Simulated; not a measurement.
All numbers below come from DFT PBE, scalar-relativistic, plane waves, PAW. All cells share a 420 eV cutoff and Γ-centred k meshes spaced about 0.3 Å⁻¹ or finer (0.25 for metals, 2π included). No spin polarisation in the final relaxations.

These are static total energies at zero pressure. All come from trial cells, and lower structures may exist.

**Question.** These unrelaxed guesses for AlAs4 are each relaxed within their symmetry. Order them by the energy at which they end, lowest first.
A.

```xyz
10
Lattice="3.8500 0.0000 0.0000 -1.9250 3.3342 0.0000 0.0000 0.0000 16.5000" Properties=species:S:1:pos:R:3 pbc="T T T"
Al    0.0000    2.2228    1.2210
Al    1.9250    1.1114   15.2790
As    1.9250    1.1114    1.3200
As    0.0000    2.2228   15.1800
As    0.0000    0.0000    3.8445
As    0.0000    2.2228    5.1480
As    1.9250    1.1114    7.6065
As    0.0000    2.2228    8.8935
As    0.0000    0.0000   12.6555
As    1.9250    1.1114   11.3520
```

B.

```xyz
10
Lattice="5.3000 0.0000 0.0000 0.0000 5.2500 0.0000 -1.2709 0.0000 7.5944" Properties=species:S:1:pos:R:3 pbc="T T T"
Al   -0.6354    2.6250    3.7972
Al    0.0000    0.0000    0.0000
As    2.9837    1.4700    5.9236
As    1.4635    1.9950    4.5566
As    1.0454    3.7800    1.6708
As    2.5657    3.2550    3.0378
As    3.6192    1.1550    2.1264
As    2.0989    0.6300    0.7594
As    0.4100    4.0950    5.4680
As    1.9302    4.6200    6.8350
```

C.

```xyz
10
Lattice="3.0903 -5.5496 0.0000 3.0903 5.5496 0.0000 0.0000 0.0000 6.1621" Properties=species:S:1:pos:R:3 pbc="T T T"
Al    3.0903    0.0000    0.0000
Al    0.0000    0.0000    3.0811
As    2.0342    1.4007    2.0355
As    4.1464    1.4007    4.1266
As    2.0342   -1.4007    4.1266
As    4.1464   -1.4007    2.0355
As    5.1245   -1.4007    5.1166
As    1.0561   -1.4007    1.0456
As    5.1245    1.4007    1.0456
As    1.0561    1.4007    5.1166
```

**Answer.** A (ends in P-3m1, 0 meV/atom), B (ends in P2_1/c, 42 meV/atom), C (ends in Ccce, 83 meV/atom).

Weakly bound directions are ill-defined at this level, which has no dispersion term (P-3m1, Ccce), and this can change margins and order among such cells. With atoms moved at random, P-3m1 came back. Without a clear test, and held by symmetry: P2_1/c and Ccce. Some candidate types were left out of the draw beforehand, so a known form may be missing.

Timing: 6 of the runs behind this (PBE cell relaxation; inputs of 10 atoms) took 56 s to 13 min of wall time each (median 2.3 min), on one thread of Arm Neoverse V2. Launch command: `dft run input.yaml --threads 1 --pin off --max-ram 2560MiB --backend cpu --events-out ev --progress --plain --runs-dir out`. The hosts were shared, so the times are rough. The program was a development build.
